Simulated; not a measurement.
input.yaml

```yaml
crystal:
  lattice:
    - [3.8786827639, 0.0, 0.0]
    - [-1.9393413819, 3.3590378067, 0.0]
    - [0.0, 0.0, 2.4378897406]
  atoms:
    - { symbol: Fe, position: [0.0, 0.0, 0.0] }
    - { symbol: Fe, position: [0.3333333333, 0.6666666667, 0.5] }
    - { symbol: Fe, position: [0.6666666667, 0.3333333333, 0.5] }
hamiltonian:
  xc: revpbe
  pseudopotentials:
    kind: paw
    paw:
      Fe: "pseudopotentials/Fe.paw"
basis:
  ecutwfc: 420
  fft_grid_basis: typed
kpoints:
  mp_grid: { grid: [12, 12, 17], shift: [0, 0, 0] }
magnetization:
  spin_polarized: false
scf:
  occupations: { method: fermi_dirac, width: 0.1 }
```

and its output:

```
Engine: dft, aarch64-unknown-linux-gnu
Pseudopotentials: kind: paw
Pseudopotential: Fe, paw, valence charge 16, recommended cutoff 420 eV (normal) 
Functional definition: revPBE
  parameter kappa = 1.245
  parameter beta = 0.06672455060314922
  exchange = pbe_x(kappa = kappa, mu = beta*pi^2/3)
  correlation = pbe_c(beta = beta)
Crystal: 3 atoms, lattice volume = 31.762 Å³
Basis set: ecut = 420 eV, 633 PW (Γ)
Bands: 29, of which v1, the nominal top of the filled ones, is band 24 counted from 1 (23 counted from 0)
Symmetry: 24 space group operations
Space group: P6/mmm (ITA 191), of the structure as read, at distance tolerance 3.2e-5 Å
k-points: 171 of 2448
Non-local potential: Fe, projectors of the file, l = 0: 3, l = 1: 2, l = 2: 3, l = 3: 1
PAW form: soft (Blöchl's): semilocal exchange-correlation on the pseudo side does not see the compensation charge
PAW frozen core: Fe, regenerated for the run's functional, and the local potential with it (the file was generated under x = pbe(κ = 0.804, μ = 0.2195149727645171), c = pbe(β = 0.06672455060314922))
PAW one-centre angular grid: Fe, 590 points (default); XC on 64 Gauss nodes
Initial density: superposition of atomic densities (neutral atoms: chi_scale 0, normalization atom), corrected by the library's trained network
Initial wavefunctions: pseudopotential atomic-orbital guess
Functional: x = revpbe(κ = 1.245, μ = 0.2195149727645171), c = pbe(β = 0.06672455060314922)
SCF iter   1: F=—  HF=-13450.864538 eV  |F-HF|=—  |Δ(HF+E_count)|=         —  Δρ=2.63e-2  dr2=2.24e-1  ethr=1.77e-3  ⟨swp⟩=5.3  Hψ=35457  notcnv=0  defer=128
automatic band count: the SCF goes on with 34 bands, as 29 were too few: the levels above may hold too much charge
SCF iter   2: F=—  HF=-13450.860275 eV  |F-HF|=—  |Δ(HF+E_count)|=   4.26e-3  Δρ=1.84e-2  dr2=1.26e-1  ethr=4.66e-4  ⟨swp⟩=1.0  Hψ=7182  notcnv=0  defer=149
SCF iter   3: F=—  HF=-13450.857362 eV  |F-HF|=—  |Δ(HF+E_count)|=   2.91e-3  Δρ=5.86e-3  dr2=1.16e-2  ethr=2.63e-4  ⟨swp⟩=1.0  Hψ=5640  notcnv=0  defer=149
SCF iter   4: F=—  HF=-13450.856874 eV  |F-HF|=—  |Δ(HF+E_count)|=   4.89e-4  Δρ=6.83e-4  dr2=2.78e-5  ethr=2.41e-5  ⟨swp⟩=1.0  Hψ=5640  notcnv=0  defer=149
SCF iter   5: F=—  HF=-13450.856901 eV  |F-HF|=—  |Δ(HF+E_count)|=   2.74e-5  Δρ=2.52e-4  dr2=1.19e-5  ethr=5.79e-8  ⟨swp⟩=2.0  Hψ=8223  notcnv=0  defer=149
SCF iter   6: F=-13450.856902 eV  HF=-13450.856902 eV  |F-HF|=2.18e-8  |Δ(HF+E_count)|=   1.01e-6  Δρ=1.61e-5  dr2=2.47e-8  ethr=2.08e-10  ⟨swp⟩=2.3  Hψ=16587  notcnv=0
SCF 1 converged in 6 iterations: F = -13450.856902 eV  dr2 = 2.47e-8
SCF converged after 6 iterations
Free energy (F): -13450.856902 eV
Harris-Foulkes:  -13450.856902 eV  (|F-HF|=2.18e-8)
Internal energy: -13450.674939 eV  (E = F + TS)
E sigma→0 (E₀):  -13450.765920 eV
Entropy (-TS):   -0.181963 eV (-60.654 meV/atom)
Fermi energy:    20.358320 eV
--- Per-component energies (eV) ---
  E_band       = -566.798204
  E_kinetic    = 1062.384645
  E_local      = -5948.212425  (includes V_loc(G=0)·N_el)
  E_nonlocal   = 640.854173
  E_hartree    = 2511.982632
  E_xc         = -357.361259
  E_vxc        = -460.060934  (∫ρ·V_xc dr)
  E_paw        = -4101.997403  (= ΣΔE_a)
  E_vpaw       = -885.728331  (= ΣTr[D̂ρ^β])
  E_aug_tail   = 0.002148  (compensation charges beyond the density's cutoff)
  E_ewald      = -7258.224502
  E_core_change = -0.102948  (= ΣΔE_core)
  E_smearing   = -0.181963  (= −TS)
  E_closure    = 0.000000  (closes the sum)
  Σ components = -13450.856902   (vs F -13450.856902, Δ=0.00e0)
```

Run time: the run behind this (3 atoms in its input) took 3.8 s on 2 threads (processor not recorded). The program was a development build.
